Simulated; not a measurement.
This is a single-point calculation with the program on Ga3Bi4B, ordered on the zincblende lattice (I-42m) with 8 atoms a cell; the level of theory is HSE06. The cell was relaxed beforehand with r2SCAN.

The input:
```yaml
crystal:
  lattice:
    - [-3.0752167323, 3.0752167323, 6.11220432]
    - [3.0752167323, -3.0752167323, 6.11220432]
    - [3.0752167323, 3.0752167323, -6.11220432]
  atoms:
    - { symbol: B, position: [0.0, 0.0, 0.0] }
    - { symbol: Bi, position: [0.3412687009, 0.3412687009, 0.4496161829] }
    - { symbol: Ga, position: [0.75, 0.25, 0.5] }
    - { symbol: Bi, position: [0.108347482, 0.6587312991, 0.0] }
    - { symbol: Ga, position: [0.5, 0.5, 0.0] }
    - { symbol: Bi, position: [0.891652518, 0.891652518, 0.5503838171] }
    - { symbol: Ga, position: [0.25, 0.75, 0.5] }
    - { symbol: Bi, position: [0.6587312991, 0.108347482, 0.0] }
kpoints:
  mp_grid: { grid: [4, 4, 4] }
  band_path:
    path:
      - [0.0, 0.0, 0.0]
      - [0.0, 0.0, 0.5]
      - [0.25, 0.25, 0.25]
      - [0.0, 0.5, 0.0]
      - [0.5, 0.5, -0.5]
      - [0.3132842649, 0.6867157351, -0.3132842649]
      - [-0.3132842649, 0.3132842649, 0.3132842649]
      - [-0.1265685298, 0.1265685298, 0.5]
      - [0.5, 0.5, -0.1265685298]
    npoints: 1
hamiltonian:
  xc: hse06
scf:
  occupations: { method: fermi_dirac, width: 0.02 }
  n_extra_bands: 6
output:
  forces: true
  stress: true
  eigenvalues: true
  write_density: true
  write_potential: true
  elf: true
  volumetric_format: npy
```

It took 110 s on 1 × NVIDIA H100 80GB HBM3 with 2 threads of AMD EPYC 7R13 Processor (Zen 3), with other jobs on the host, load about 2.4 per core; peak host memory 4.4 GiB.

The log, with set-up remarks and timings taken out:
```
Functional definition: HSE06
  parameter a = 0.25
  parameter omega = 0.11/bohr
  exchange = pbe_x - a*pbe_x_sr(omega) + a*exact_x_sr(omega)
  correlation = pbe_c
Crystal: 8 atoms, lattice volume = 231.211 Å³
Basis set: ecut = 420 eV, 4557 PW (Γ)
Bands: 57, of which v1, the nominal top of the filled ones, is band 51 counted from 1 (50 counted from 0)
Symmetry: 8 space group operations
Space group: I-42m (ITA 121)
k-points: 13 of 64 (time reversal used)
[warm-up without exact exchange]
SCF 1 converged in 10 iterations: F = -61089.168014 eV  dr2 = 1.67e-10
[exact exchange on]
Exchange kernel: α = 0.2500, screened, ω = 0.2079 Å⁻¹, Wigner–Seitz truncation, v(0) = 1046.8574 eV·Å³, q-mesh 4×4×4
SCF 2 stopped early in 8 iterations: F = -61105.881931 eV  dr2 = 1.56e-5
hybrid outer 1: dexx = +4.551e-2 eV, tail = 1.65e-4 eV
SCF 3 converged in 8 iterations: F = -61105.881579 eV  dr2 = 6.93e-11
hybrid outer 2: dexx = +9.902e-6 eV, tail = 8.84e-8 eV, Δε = 4.90e-3 eV, ΔF = 4.52e-3 eV/Å
SCF 4 converged in 4 iterations: F = -61105.881579 eV  dr2 = 4.65e-11
hybrid outer 3: dexx = +5.180e-9 eV, tail = 1.54e-10 eV, Δε = 5.96e-5 eV, ΔF = 1.03e-5 eV/Å
hybrid SCF converged: 3 outer / 20 inner (+10 warm-up)
Free energy (F): -61105.881579 eV
Internal energy: -61105.880288 eV  (E = F + TS)
E sigma→0 (E₀):  -61105.880933 eV
Entropy (-TS):   -0.001291 eV (-0.161 meV/atom)
Fermi energy:    8.071679 eV
--- Forces (eV/Å), atoms counted from 1 ---
  atom   1  B       0.00000      0.00000      0.00000
  atom   2  Bi    -0.06139    -0.06139    -0.05810
  atom   3  Ga      0.00000      0.00000      0.00000
  atom   4  Bi      0.06139    -0.06139      0.05810
  atom   5  Ga      0.00000      0.00000      0.00000
  atom   6  Bi      0.06139      0.06139    -0.05810
  atom   7  Ga      0.00000      0.00000      0.00000
  atom   8  Bi    -0.06139      0.06139      0.05810
--- Stress (GPa, compression-positive) ---
       -0.232869       0.000000       0.000000
        0.000000      -0.232869       0.000000
        0.000000       0.000000      -0.255671
  P = ⅓ Tr σ = -0.2405 GPa (-2.405 kbar)
--- Band table (eV; the first three rows and the last of 13) ---
  k-point 0: bands = […, 4.3023, 5.3758, 5.3758, 7.0543, 8.0647, 8.1561, 8.1561, 9.1778, 9.3089, 11.0559, …]
  k-point 1: bands = […, 4.6743, 5.3285, 5.9245, 6.1653, 6.6032, 7.7913, 9.3370, 9.8498, 10.3390, 10.5048, …]
  k-point 2: bands = […, 6.1794, 6.5044, 6.6695, 6.8964, 7.0088, 7.1513, 8.0555, 8.2588, 9.8383, 10.4653, …]
  k-point 12: bands = […, 5.0120, 5.3653, 6.0980, 6.0980, 6.5186, 6.5186, 9.1066, 9.1795, 9.5164, 9.5164, …]
```

The rows of the band table are 0: (0, 0, 0) = Γ, 1: (0, 0, 1/4), 2: (0, 0, -1/2) = X, 12: (-1/2, -1/2, -1/2) = M.

Levels at the listed points, from bands.tsv (eV from the Fermi energy, bands near the gap, counted from 0):
```tsv
# k_distance	band_46	band_47	band_48	band_49	band_50	band_51	band_52	band_53	band_54
# fermi_ev = 8.071679
# [0, 0, 0] at k_distance = 0.000000
# [0, 0, 0.5] at k_distance = 0.722369
# [0.25, 0.25, 0.25] at k_distance = 0.979363
# [0, 0.5, 0] at k_distance = 1.490155
# [0.5, 0.5, -0.5] at k_distance = 2.061954
# [0.3132842649, 0.6867157351, -0.3132842649] at k_distance = 2.443445
# [-0.3132842649, 0.3132842649, 0.3132842649] at k_distance = 3.018821
# [-0.1265685298, 0.1265685298, 0.5] at k_distance = 3.400312
# [0.5, 0.5, -0.1265685298] at k_distance = 3.975688
# levels_relative_to = fermi_ev
0.000	-2.696	-2.696	-1.017	-0.007	0.084	0.084	1.106	1.237	2.984
0.722	-1.567	-1.402	-1.175	-1.063	-0.920	-0.016	0.187	1.767	2.394
0.979	-2.448	-1.561	-1.561	-1.168	-0.930	0.720	1.432	1.590	1.590
1.490	-2.527	-2.315	-2.277	-1.525	-1.211	2.215	2.538	2.559	2.814
2.062	-2.706	-1.974	-1.974	-1.553	-1.553	1.035	1.108	1.445	1.445
2.443	-3.157	-2.242	-2.188	-1.378	-1.008	1.338	2.127	2.155	2.399
3.019	-3.157	-2.242	-2.188	-1.378	-1.008	1.338	2.127	2.155	2.399
3.400	-1.739	-1.724	-1.636	-1.484	-1.073	0.578	0.776	2.511	2.996
3.976	-1.739	-1.724	-1.636	-1.484	-1.073	0.578	0.776	2.511	2.996
```
In order the rows are Γ, X, P, N, M, S, S₀, R, G.

Planar averages along the third cell vector, from rho_z.tsv and v_z.tsv (valence density with its augmentation; electrostatic potential energy of an electron, of which only differences have a meaning):
```csv
z (Å),ρ (e/Å³),v_es (eV)
0.00,0.820,-0.42
0.56,0.541,1.36
0.97,0.318,4.40
1.53,0.177,7.57
1.94,0.166,7.88
2.50,0.256,5.59
2.92,0.416,3.02
3.47,0.915,0.48
3.89,1.028,0.20
4.45,0.506,2.23
4.86,0.297,4.73
5.42,0.177,7.58
5.83,0.167,7.88
6.39,0.266,5.42
6.81,0.454,2.29
7.36,0.795,-0.30
```

With HSE06 the bands overlap by 0.10 eV (counted from 1, band 51 peaks at Γ and band 52 bottoms out at X): no gap. (Only one starting filling was tried, which a hybrid may keep.) Edges are sought over the mesh and the listed points. The mean stress, -0.2 GPa, is small, and the program warns that its thresholds are loose for a hybrid's stress. The largest force is 0.10 eV/Å.

These are computed values for a spin-unpolarised cell that may be hypothetical; none is a measurement.

No spin-orbit coupling is included; it can move band edges with weight on the heavy atoms by tenths of an eV.

Where bands overlap, v1 and c1 are numbered by the electron count and aren't everywhere filled or empty.

Overlapping bands make a metal at that level, for which these meshes are coarse; small forces, stresses and energy differences are uncertain. A small overlap in a semilocal functional can be an artefact that a hybrid or GW lifts.
